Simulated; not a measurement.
Level of theory: DFT PBE, scalar-relativistic, plane waves, PAW. Each cell gets a short relaxation within its symmetry: 420 eV, a coarse mesh through Γ, smearing of 0.2 eV, at most 16 steps to 0.08 eV/Å and 0.8 GPa. No spin polarisation. Energies are free energies per atom, good to about 0.1 eV/atom between metallic cells, end volumes are rough, and groups of ends are read at 0.1 Å.

Two unrelaxed guesses for ZnSe₇:

A.

```
Zn Se
1.0
     5.87000    0.00000    0.00000
     0.00000    5.87000    0.00000
     0.00000    0.00000    5.87000
Zn Se
1 7
Direct
  0.00000 0.00000 0.00000
  0.50000 0.00000 0.00000
  0.50000 0.00000 0.50000
  0.50000 0.50000 0.50000
  0.00000 0.50000 0.50000
  0.50000 0.50000 0.00000
  0.00000 0.50000 0.00000
  0.00000 0.00000 0.50000
```

B.

```
Zn Se
1.0
     6.36597    0.00000    0.00000
     0.00000    6.36597    0.00000
     0.00000    0.00000    6.36597
Zn Se
1 7
Direct
  0.50000 0.50000 0.50000
  0.00000 0.50000 0.50000
  0.50000 0.00000 0.50000
  0.50000 0.50000 0.00000
  0.00000 0.00000 0.00000
  0.50000 0.00000 0.00000
  0.00000 0.50000 0.00000
  0.00000 0.00000 0.50000
```

Question: Which is lower as given, and which after relaxing?

Answer: As given, A is lower by 0.38 eV/atom. Relaxed, both fall into the same structure. A goes from Pm-3m at 25.3 Å³/atom to Pm-3m at 21.8 Å³/atom and gains 0.07 eV/atom. B goes from Pm-3m at 32.2 Å³/atom to Pm-3m at 22.1 Å³/atom and gains 0.46 eV/atom. The closest pair in A goes from Zn–Se and Se–Se at 2.94 Å to Zn–Se and Se–Se at 2.79 Å. The closest pair in B goes from Zn–Se and Se–Se at 3.18 Å to Zn–Se and Se–Se at 2.81 Å. At the end, in A: Zn has 6 Se at 2.79 Å; Se on a site of symmetry 4/mmm is surrounded by 2 Zn at 2.79 Å and 4 Se at 2.79 Å; Se on a second site of symmetry 4/mmm is surrounded by 6 Se at 2.79 Å; 1 more site not described. The lowest end among all the guesses of this search lies 0.16 eV/atom under the better of the two.

Run times: of two of the runs behind this (PBE cell relaxation; inputs of 8 atoms), the shorter took 14 s of wall time and the longer 36 s, on one thread of Intel Xeon Platinum 8375C (Ice Lake). Launch command: `dft run input.yaml --threads 1 --pin off --max-ram 2560MiB --backend cpu --events-out ev --progress --plain --runs-dir out`. The hosts were shared with other jobs. The program was a development build.
